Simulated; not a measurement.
**Kick test of a cell of In4Te3**

The cell was found from a proposed guess, not taken from experiment.

The calculation used DFT PBE, scalar-relativistic, plane waves, PAW. Settings: cutoff 420 eV, Γ-centred mesh 12×12×4 on the computed 7-atom cell, Gaussian smearing of 0.10 eV; no spin polarisation.

The cell below (7 atoms, space group P-3m1 (No. 164)) is relaxed within its symmetry.

```cif
data_structure
_symmetry_space_group_name_H-M 'P 1'
_symmetry_Int_Tables_number 1
_cell_length_a 4.5992
_cell_length_b 4.5992
_cell_length_c 13.7173
_cell_angle_alpha 90.000
_cell_angle_beta 90.000
_cell_angle_gamma 120.000
_cell_volume 251.28
loop_
_atom_site_label
_atom_site_type_symbol
_atom_site_fract_x
_atom_site_fract_y
_atom_site_fract_z
_atom_site_occupancy
In1 In 0.00000 0.00000 0.39554 1
In2 In 0.00000 0.00000 0.60446 1
In3 In 0.33333 0.66667 0.12657 1
In4 In 0.66667 0.33333 0.87343 1
Te1 Te 0.33333 0.66667 0.69845 1
Te2 Te 0.66667 0.33333 0.30155 1
Te3 Te 0.00000 0.00000 0.00000 1
```

For the test it was strained at random (σ = 1.5 % a component), the atoms were moved at random (σ = 0.15 Å), and all was relaxed again on a coarse 6×6×2 mesh (in the run’s order of axes) with 0.20 eV smearing, with no symmetry imposed.

Spin–orbit coupling, which can matter for Te, is left out.

Task: Does it come back?

Result: It returns, within 1 meV/atom of the unmoved cell on that mesh and with the same symmetry when read at 0.1 Å (C2/m at 0.01 Å, so small strains and shifts remain). No instability shows in this cell; modes of other wave vectors, which need another repeat, aren't tested.

Wall-clock times with 7 atoms in the input, where recorded: PBE single point, 5.9 s; PBE cell relaxation (2 runs), 2.6 to 2.8 min each. They ran on one thread of Intel Xeon 6975P-C (Granite Rapids). Launch command: `dft run input.yaml --threads 1 --pin off --max-ram 2560MiB --backend cpu --events-out ev --progress --plain --runs-dir out`. Each time covers all that its run computed. The hosts were shared, so the times are rough. The program was a development build.
